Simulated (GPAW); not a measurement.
Write an ASE script for GPAW 26.7.0 that does the following.

* Task: relaxation of cell and atoms
* Functional: PBE
* Potentials or basis: GPAW PAW data sets (gpaw-data 1.2.1)
* Cutoff: 800 eV
* Basis: pw
* k mesh: 9 × 9 × 9
* Occupations: fermi-dirac, width 0.05 eV
* Spin: no spin polarisation
* Target pressure: 20 GPa
* Maxiter: 150
* Optimizer: BFGS
* Fmax: 0.02 eV/Å
* Max steps: 60
* Target pressure: 20 GPa
* Convergence: density=1e-05 forces=0.0001

The system is BAs.

```xyz
2
Lattice="2.9344 0.0000 0.0000 0.0000 2.9344 0.0000 0.0000 0.0000 2.9344" Properties=species:S:1:pos:R:3 pbc="T T T"
B     1.4672    1.4672    1.4672
As    0.0000    0.0000    0.0000
```

The cell was built by a generator and needn't be a form met in nature.

One way to write it, as run:

run.py

```python
from ase import Atoms
from ase.filters import FrechetCellFilter
from ase.io import write
from ase.optimize import BFGS
from ase.units import GPa
from gpaw import GPAW, PW

atoms = Atoms(['B', 'As'],
              cell=[[2.93437, 0.0, 0.0],
                    [0.0, 2.93437, 0.0],
                    [0.0, 0.0, 2.93437]],
              scaled_positions=[[0.5, 0.5, 0.5],
                                [0.0, 0.0, 0.0]],
              pbc=True)

calc = GPAW(mode=PW(800),
            xc='PBE',
            kpts={'size': (9, 9, 9), 'gamma': True},
            occupations={'name': 'fermi-dirac', 'width': 0.05},
            nbands=11,
            convergence={'density': 1e-05, 'forces': 0.0001},
            maxiter=150,
            txt='gpaw.txt')
atoms.calc = calc
opt = BFGS(FrechetCellFilter(atoms, scalar_pressure=20 * GPa), trajectory='relax.traj', logfile='-')
done = opt.run(fmax=0.02, steps=60)
calc.write('gs.gpw')
write('result.traj', atoms)
print('Converged:', done)
print('Cell:', atoms.cell.cellpar().round(4))
print('Volume:', round(atoms.get_volume(), 4))
print(atoms.get_scaled_positions().round(5))
```

Potentials or basis: GPAW PAW data sets (gpaw-data 1.2.1), pw.

Command:

```bash
$ OMP_NUM_THREADS=1 python run.py
```

Results of the run:

The relaxed volume is 11.00 Å³/atom. The relaxed cell is a = 2.802 Å, b = 2.802 Å, c = 2.802 Å, α = 90.00°, β = 90.00°, γ = 90.00°. The space group after relaxing (to 0.05 Å) is Pm-3m (No. 221), the energy change on relaxing (the enthalpy is what falls) is +92.6 meV/atom and the ionic steps are 5. The pressure after relaxing is 20.0 GPa. The band gap on the k mesh is none (metal or under the smearing width).

Caveat: the real-space grid changes only in steps as the cell moves.

Wall time 30 s on 1 thread of Arm Neoverse V1 (shared host), peak memory 0.21 GiB.
